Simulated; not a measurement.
A crystal relaxed with r2SCAN in a PAW code has space group P-4m2 (No. 115) and a = 3.793 Å, c = 5.365 Å.

```csv
atom,site,x,y,z
Sb,1a,0.0000,0.0000,0.0000
Xx,2g,0.0000,0.5000,0.7618
Bi,1c,0.5000,0.5000,0.5000
```

With r2SCAN the valence top lies at Γ and the conduction bottom at Γ–Z (0.40 of the way from Γ), 0.75 eV higher; the smallest vertical gap, at Γ–Z (0.10 of the way from Γ), is 0.94 eV. With HSE06 the valence top lies at Γ and the conduction bottom at Γ–Z (0.40 of the way from Γ), 1.14 eV higher; the smallest vertical gap, at Γ, is 1.32 eV. Meshes: r2SCAN 6×6×6, HSE06 4×4×4.

**Question.** Which element is Xx?
A. B
B. Tl
C. Ga
D. Al

**Answer.** A. Xx is B: BiB2Sb as one 4-atom ordering (P-4m2) on the zincblende lattice. Around Sb lie 4 B at 2.29 Å; around B lie 2 Sb at 2.29 Å and 2 Bi at 2.36 Å; around Bi lie 4 B at 2.36 Å.

Simulation only: spin-unpolarised, and no claim that this is the phase found in nature.

Spin-orbit coupling is left out; in compounds of Pb, Bi, Tl or Hg it can lower a gap by up to about 1 eV, split its edges or invert the bands.

Where an edge lies off the special points, it is a point of the mesh or the k point where a search put PBE's edge or least direct gap, reused for the other functionals, whose own edges may lie a little apart.

The meshes of the hybrids are coarse, so their gaps aren't converged to the digits shown.

Run times: 6 timed runs behind this (inputs of 4 atoms) took 6.3 to 68 s of wall time each (median 19 s), on 2 threads (processor not recorded). Of these: PBE band structure, 6.3 s; r2SCAN single point, 9.1 s; PBE relaxation, 15 s; r2SCAN relaxation, 22 s; HSE06 single point, 68 s. Each time covers all that its run computed. The program was a development build.
